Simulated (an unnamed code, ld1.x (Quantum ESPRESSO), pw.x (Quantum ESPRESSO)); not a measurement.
What a changed setting does to a pw.x run (fcc P)

Potential: ultrasoft, ld1.x (Quantum ESPRESSO) 7.5, PBE; core [Ne], reference 3s2 3p3; waves: 3s (bound): rcut 1.40, rcutus 1.85 bohr; 3s channel at -0.5 Ry: rcut 1.40, rcutus 1.85 bohr; 3p (bound): rcut 1.20, rcutus 1.70 bohr; 3p channel at 1.6 Ry: rcut 1.20, rcutus 1.70 bohr; 3d channel at -0.05 Ry: rcut 1.50, rcutus 1.90 bohr; local part: all-electron potential smoothed inside 1.50 bohr (lloc = -2); core correction: none; augmentation: PSQ, inside the norm-conserving radii.

The reference run (k-mesh 14³, cutoffs 40/340 Ry, Fermi–Dirac 0.01 Ry, mixing_beta 0.4, conv_thr 1e-9, no spin) gives -0.88 GPa at 14.767 Å³/atom, where all-electron LAPW gives -1.13 GPa. This run, with its own iteration cap, changes occupations to fixed, a wrong or extreme entry chosen on purpose.

```
&control
  calculation='scf', prefix='x', pseudo_dir='./', outdir='./tmp', tstress=.true., disk_io='none'
/
&system
  ibrav=0, nat=1, ntyp=1, ecutwfc=40, ecutrho=340, nbnd=9,
  occupations='fixed'
/
&electrons
  conv_thr=1e-09, mixing_beta=0.4, electron_maxstep=70
/
ATOMIC_SPECIES
P 1.0 P.UPF
CELL_PARAMETERS angstrom
  0.00000000 1.94724573 1.94724573
  1.94724573 0.00000000 1.94724573
  1.94724573 1.94724573 0.00000000
ATOMIC_POSITIONS crystal
P 0.0000 0.0000 0.0000
K_POINTS automatic
14 14 14 0 0 0
```

```bash
pw.x < P.scf.in > P.scf.out
```

**Question.** How does the run end?

**Answer.** It stops with "electrons: charge is wrong: smearing is needed".

```
Message from routine setup:
     the system is metallic, specify occupations
     Message from routine setup:
     using ibrav=0 with symmetry is DISCOURAGED, use correct ibrav instead
     lattice parameter (alat)  =       5.2040  a.u.
     unit-cell volume          =      99.6527 (a.u.)^3
     number of electrons       =         5.00
     number of Kohn-Sham states=            9
     kinetic-energy cutoff     =      40.0000  Ry
     charge density cutoff     =     340.0000  Ry
     scf convergence threshold =      1.0E-09
     Exchange-correlation= PBE
     number of k points=   104
     iteration #  1     ecut=    40.00 Ry     beta= 0.40
     Error in routine electrons (1):
     charge is wrong: smearing is needed
```

The run took about 1.9 s on one core of a shared host (Neoverse-V2, 96 threads, 742 GiB, load 53).
